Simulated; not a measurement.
Te$_{2}$Os

```
Os Te
1.0
     0.00000    3.27012    3.27012
     3.27012    0.00000    3.27012
     3.27012    3.27012    0.00000
Os Te
1 2
Direct
  0.00000 0.00000 0.00000
  0.25000 0.25000 0.25000
  0.75000 0.75000 0.75000
```

Atom numbers follow the list: Os1, Te2, Te3.

The conventional cell has a = 6.540 Å, b = 6.540 Å, c = 6.540 Å, α = 90.00°, β = 90.00°, γ = 90.00°. Around Os (atom 1) lie 8 Te at 2.83 Å. Te (atom 2) is surrounded by 4 Os at 2.83 Å.

The cell was built from the fluorite type and relaxed in the same program, and has space group Fm-3m; it needn't be a known or the stable phase.

Spin–orbit coupling is left out, though it moves levels of the heavy atoms by tenths of an eV or more.

All numbers are computed: DFT, PBE, all-electron LAPW, scalar-relativistic; DFT, PBE, PAW with the program's default frozen-core files, scalar-relativistic.

For LAPW: a Γ-centred 10×10×10 k mesh, Fermi–Dirac smearing of 0.08 eV, basis error target 1 meV/atom, no spin polarisation. PAW takes a cutoff of 420 eV at this cell. The runs share mesh, smearing and spin set-up. Values come from LAPW unless marked.

* Band gap: none at this level of theory (metallic, semimetallic, or a small gap that the functional closes)
* Pressure at this cell: -0.1 kbar
* Volume per atom: 23.31 Å³

(1) Give the computed value. Density of states at the Fermi level (0.2 eV bin).

(2) Bader charges (from the PAW run): what does the calculation give?

(3) Give the computed value. Löwdin charges (with 0.36 e of the cell spilling out of the atomic basis, so their sizes and signs hang on that basis).

Results:

(1) 0.77 states/eV per cell.

(2) Os1 -0.27, Te2 +0.13 e.

(3) Os1 -0.03, Te2 0.20 e.

Time and hardware: of two timed runs behind this (inputs of 3 atoms), the shorter needed 31 s of wall time and the longer 83 s, on one thread (processor not recorded). Launch command: `dft run input.yaml --threads 1 --pin off --max-ram 3072MiB --backend cpu --events-out ev --progress --plain --runs-dir out`. The program was a development build.
